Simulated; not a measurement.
# Th2SbN2 (La2O2Te type): a single-point run

Aim: a sound single-point run of Th2SbN2 (La2O2Te type). The structure is shown as the input types it.

Program: an electronic-structure code. Level of theory: DFT PBE, scalar-relativistic, plane waves, PAW. These are calculated values, not measurements.

### Step 1. The starting structure

It takes space group I4/mmm (No. 139, tetragonal). The conventional cell has a = 4.033 Å, b = 4.033 Å, c = 13.678 Å, α = 90.00°, β = 90.00°, γ = 90.00°. Th (site symmetry 4mm) has 4 N at 2.33 Å as nearest neighbours. N (site symmetry -4m2) is surrounded by 4 Th at 2.33 Å. Sb (site symmetry 4/mmm) is surrounded by 8 Th at 3.64 Å and 8 N at 3.97 Å and 4 Sb at 4.03 Å.

Structure file:

```xyz
5
Lattice="-2.0165 2.0165 6.8389 2.0165 -2.0165 6.8389 2.0165 2.0165 -6.8389" Properties=species:S:1:pos:R:3 pbc="T T T"
Th    0.0000    0.0000    4.5800
Th    0.0000    0.0000    9.0978
N     0.0000    2.0165    3.4194
N     2.0165    0.0000    3.4194
Sb    0.0000    0.0000    0.0000
```

### Step 2. The run

Contents of input.yaml:

```yaml
crystal:
  lattice:
    - [-2.016508994235, 2.016508994235, 6.838880974435]
    - [2.016508994235, -2.016508994235, 6.838880974435]
    - [2.016508994235, 2.016508994235, -6.838880974435]
  atoms:
    - { symbol: Th, position: [0.3348487902102, 0.3348487902102, 1.294491031027e-35] }
    - { symbol: Th, position: [0.6651512097898, 0.6651512097898, 1.509354270316e-35] }
    - { symbol: "N", position: [0.75, 0.25, 0.5] }
    - { symbol: "N", position: [0.25, 0.75, 0.5] }
    - { symbol: Sb, position: [-2.648006694487e-20, -2.648006694487e-20, 1.606630840479e-35] }
basis:
  ecutwfc: 420
  ecutrho_ratio: 4
kpoints:
  mp_grid: { grid: [8, 8, 8] }
hamiltonian:
  xc: pbe
scf:
  occupations: { method: fixed }
  max_iter: 80
output:
  forces: true
  stress: true
```

Started as:

```console
dft run input.yaml --threads 8 --pin off --max-ram 12288MiB --backend cpu --events-out ev --progress --plain --runs-dir out
```

What it wrote:

```text
Error: inconsistent input (scf.occupations.method, magnetization): a σ = 0 step fill (method: fixed, or a smearing width below the step floor) cannot realise an odd electron count (49) without a locked total moment — the per-k integer fill puts the same N_el/2 bands in each spin channel; set magnetization.spin_polarized: true with magnetization.spin_locking.lock_magnetization: hard and an odd magnetization.initial_magnetization (the unpaired electron then fills one channel), or use a smearing method with a finite width, such as fermi_dirac
```

Run time: 0.08 s. Hardware: 8 threads of Arm Neoverse N1, shared host; peak memory 0.083 GiB.

### Step 3. Diagnosis

Nothing was computed: the input was turned down at the start. The line that matters: «inconsistent input (scf.occupations.method, magnetization): a σ = 0 step fill (method: fixed, or a smearing width below the step floor) cannot realise an odd electron count (49) without a locked total moment ...»

In the input, scf.occupations.method is fixed. A step filling can't move electrons between bands or spin channels.

Fix: let the occupations follow a Fermi level, with a small smearing.

### Step 4. Summary of results

```
quantity                                    value
  ending                                  refused
   cause  fixed occupations where they can't hold
```

In words: Nothing from this run should be quoted.
